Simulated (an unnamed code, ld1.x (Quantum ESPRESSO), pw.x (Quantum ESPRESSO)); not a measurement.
technetium (Tc) (sc): variants of one ultrasoft potential in the solid

| Quantity | Value |
| --- | --- |
| Element | technetium (Tc) |
| Generator | ld1.x (Quantum ESPRESSO) 7.5 |
| Type | ultrasoft |
| Functional | PBE |
| Relativity | scalar-relativistic |
| Frozen core | [Kr] |
| Valence charge | 7 |
| Reference configuration | 4d5 5s2 5p0 |
| Partial waves | 5s (bound): rcut 2.60, rcutus 2.95 bohr; 5s channel at 2.85 Ry: rcut 2.60, rcutus 2.95 bohr; 5p (bound, empty): rcut 2.55, rcutus 3.40 bohr; 5p channel at 4.95 Ry: rcut 2.55, rcutus 3.40 bohr; 4d (bound): rcut 2.20, rcutus 2.60 bohr; 4d channel at 1.15 Ry: rcut 2.20, rcutus 2.60 bohr |
| Local potential | all-electron potential smoothed inside 1.95 bohr (lloc = -2) |
| Core correction | a·sin(br)/r model core, default radius (core density twice the valence density) |
| Augmentation charge | PSQ, inside the norm-conserving radii |

Crystal test: sc Tc in pw.x 7.5, no spin, 13³ k-points, Fermi–Dirac smearing 0.01 Ry, cutoffs set for each file from its atomic test. The reference is all-electron LAPW (unnamed code) with the same functional, mesh and smearing; V0 and B0 come from Birch–Murnaghan fits to the pressures at five volumes. Errors are pseudo minus all-electron; Δ is the rms difference of the E(V) curves that follow from these fits, minima aligned, over ±6 % about the mean V0. Mesh and smearing are coarse, so the numbers serve the comparison and aren't converged zero-temperature values; the lattice is a test structure that the element need not adopt.

All-electron: a0 = 2.534 Å (V0 = 16.26 Å³/atom), B0 = 220.9 GPa.

Base: The largest radius (3.40 bohr) exceeds half the bond length (2.39 bohr), so the spheres overlap, which is one possible source of error among others. This is a poor potential for the solid. Atomic configuration tests: 2 of 7 tests not solved or not reliable.

2 further variants are left out: they gave no file fit for a test, a broken result, the same result as the base, or pressures whose basis-set error rivals the error shown.

| change | cutoffs (Ry) | pw.x | a0 (Å) | a0 error (%) | B0 error (%) | Δ (meV/atom) | mean pressure error (GPa) |
| --- | --- | --- | --- | --- | --- | --- | --- |
| base | 40/320 | converged | 2.540 | +0.26 | -10.8 | 5.6 | +1.36 |
| all radii but the core radius scaled by about 1.08 (s 3.18, p 3.66, d 2.80 bohr, rcut 2.80/2.74/2.36); local potential all-electron potential smoothed inside 2.10 bohr (lloc = -2) | 40/320 | converged | 2.561 | +1.10 | -15.0 | 23.4 | +6.16 |
| all radii but the core radius scaled by about 1.17 (s 3.46, p 3.98, d 3.04 bohr, rcut 3.04/2.98/2.58); local potential all-electron potential smoothed inside 2.28 bohr (lloc = -2) | 40/320 | converged | 2.526 | -0.31 | -30.7 | 9.4 | -1.90 |
| all radii but the core radius scaled by about 1.35 (s 3.98, p 4.58, d 3.50 bohr, rcut 3.50/3.44/2.96); local potential all-electron potential smoothed inside 2.62 bohr (lloc = -2) | 40/320 | failed (cdiaghg: S matrix not positive definite) | – | – | – | – | – |

Timing: 4 of the runs behind this took 1.7 to 2.5 s of wall time each, on one thread of Arm Neoverse V1. The hosts were shared with other jobs.
